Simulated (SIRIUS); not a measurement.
MoP in SIRIUS: the effect of strain

Crystal: MoP.

```
Mo P
1.0
     0.00000    2.47573    2.47573
     2.37670    0.00000    2.47573
     2.37670    2.47573    0.00000
Mo P
1 1
Direct
  0.50000 0.50000 0.50000
  0.00000 0.00000 0.00000
```

The cell was built by a generator and needn't be a form met in nature.

The cell isn't the ideal one: strain = -0.04 (xx).

Alike in all runs:

- Program: SIRIUS 7.10.0
- Task: single point
- Functional: PBE
- Potentials or basis: PseudoDojo 0.4.1 PBE standard (scalar relativistic)
- Cutoff: 1102 eV
- Density cutoff: 4408 eV
- k mesh: 8 × 8 × 8
- Occupations: fermi-dirac, width 0.05 eV
- Spin: no spin polarisation
- Strain kind: xx
- Libxc names: ["XC_GGA_X_PBE", "XC_GGA_C_PBE"]
- Energy tol: 1e-08 Ha
- Density tol: 1e-06
- Mixer: anderson
- Mixing beta: 0.7
- Max scf: 100

```csv
strain,pressure (GPa)
-4 % (xx),9.3
-2 % (xx),4.3
-1 % (xx),2.1
+0 % (xx),0.1
+1 % (xx),-1.7
+2 % (xx),?
+4 % (xx),-6.1
```

Task: What does the run with strain +2 % (xx) give?

Result: Pressure -3.3 GPa.

Time and hardware: 7 timed runs behind this (PBE single point; inputs of 2 atoms) needed 27 to 65 s of wall time each (median 52 s), on one thread of Arm Neoverse V2. The hosts were shared with other jobs, which can slow a run.
